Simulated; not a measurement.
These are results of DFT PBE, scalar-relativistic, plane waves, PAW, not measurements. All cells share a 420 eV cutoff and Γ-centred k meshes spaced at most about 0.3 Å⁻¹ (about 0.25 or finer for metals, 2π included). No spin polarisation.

These are static total energies at zero pressure.

Question: Order these relaxed structures of Ga2SnSe2 by energy, lowest first, with the energy over the lowest of them.
A.

```xyz
5
Lattice="4.6236 0.0000 0.0000 -2.3118 4.0042 0.0000 0.0000 0.0000 8.3043" Properties=species:S:1:pos:R:3 pbc="T T T"
Ga    0.0000    2.6694    8.0132
Ga    2.3118    1.3347    8.0132
Sn    0.0000    0.0000    6.3228
Se    0.0000    0.0000    3.7782
Se    0.0000    0.0000    1.2756
```

B.

```xyz
5
Lattice="3.7373 0.0000 0.0000 -1.8686 3.2366 0.0000 0.0000 0.0000 10.7819" Properties=species:S:1:pos:R:3 pbc="T T T"
Ga    0.0000    2.1577    2.2443
Ga    1.8686    1.0789    8.5377
Sn    0.0000    0.0000    0.0000
Se    0.0000    2.1577    7.2707
Se    1.8686    1.0789    3.5112
```

Answer: B (0 meV/atom), A (459 meV/atom). Forms: B P-3m1; A P6mm. Counting Se atoms around Ga and Sn (those within 1.25 times the shortest such distance or 1.15 times the sum of covalent radii, 1.27 where that leaves under three; a plus sign parts nearer from farther groups; the shortest distance is added where it exceeds 1.18 times the sum of covalent radii): B has Ga 3, Sn 6 from 4.1 Å; A has Ga 3 from 3.1 Å, Sn 1+1. A holds Se–Se pairs (shortest 2.50 Å); in B the shortest Se–Se distance is 3.74 Å. Both come from invented guesses.

Weakly bound directions are ill-defined at this level, which has no dispersion term (P-3m1), and this can change margins and order among such cells. Cells relaxed within their symmetry can be saddle points. Some structure types and database cells were kept out of the candidates from the start, so a known form may be missing.
